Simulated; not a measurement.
All numbers below come from DFT PBE, scalar-relativistic, plane waves, PAW. All cells share a 420 eV cutoff and Γ-centred k meshes spaced at most about 0.3 Å⁻¹ (about 0.25 or finer for metals, 2π included). No spin polarisation.

Each guess is relaxed in cell and atoms at zero pressure, on a coarse mesh first where it starts far from rest and then on a converged one. The steps can't lower the symmetry of the start, but it can rise. Energies are static (0 K, no zero-point motion).

Two unrelaxed guesses for Si2Ge3:

A.

```xyz
5
Lattice="4.3064 0.0000 0.0000 -2.1532 3.7294 0.0000 0.0000 0.0000 6.2593" Properties=species:S:1:pos:R:3 pbc="T T T"
Si    0.0000    0.0000    0.0000
Si    0.0000    0.0000    3.1296
Ge    2.1532    0.0000    0.0000
Ge   -1.0766    1.8647    0.0000
Ge    1.0766    1.8647    0.0000
```

B.

```xyz
5
Lattice="1.4612 0.8436 11.9308 -1.4612 0.8436 11.9308 0.0000 -1.6873 11.9308" Properties=species:S:1:pos:R:3 pbc="T T T"
Si    0.0000    0.0000   10.7377
Si    0.0000    0.0000   25.0547
Ge    0.0000    0.0000   32.2132
Ge    0.0000    0.0000   17.8962
Ge    0.0000    0.0000    3.5792
```

Question: Where do they end, and which end is lower?

Answer: B ends lower, by 0.36 eV/atom. A: P6/mmm at 20.1 Å³/atom → P6/mmm at 24.4 Å³/atom; B: R-3m at 17.6 Å³/atom → R-3m at 17.7 Å³/atom. Counting Ge atoms around Si (those within 1.25 times the shortest such distance or 1.15 times the sum of covalent radii, 1.27 where that leaves under three; the shortest distance is added where it exceeds 1.18 times the sum of covalent radii; a slash parts the counts of unlike sites), the end of A has Si 6 from 2.7 Å/12 from 3.6 Å and the end of B has Si 3 from 2.9 Å. End of A. Conventional cell: a = 5.491 Å, c = 4.676 Å. Si on its first site has 2 Si at 2.34 Å and 6 Ge at 2.75 Å; around Si on its second site lie 2 Si at 2.34 Å; Ge has 2 Si at 2.75 Å and 4 Ge at 2.75 Å. End of B. Conventional cell: a = 2.932 Å, c = 35.739 Å. Around Si lie 3 Si at 2.64 Å, 3 Ge at 2.90 Å and 6 Si at 2.93 Å; Ge on a site of symmetry -3m is surrounded by 12 Ge at 2.93–3.10 Å; Ge on a site of symmetry 3m is surrounded by 3 Si at 2.90 Å and 9 Ge at 2.93–3.10 Å.

Ends held by symmetry can be saddle points. Neither end is the lowest form computed: that has Si and Ge ordered on diamond sites, space group Imma (No. 74) and lies 0.43 eV/atom below the better end. Even the lowest of the cells shown lies +0.45 eV/atom against the elements. Some candidate types were left out of the draw beforehand, so a known form may be missing.
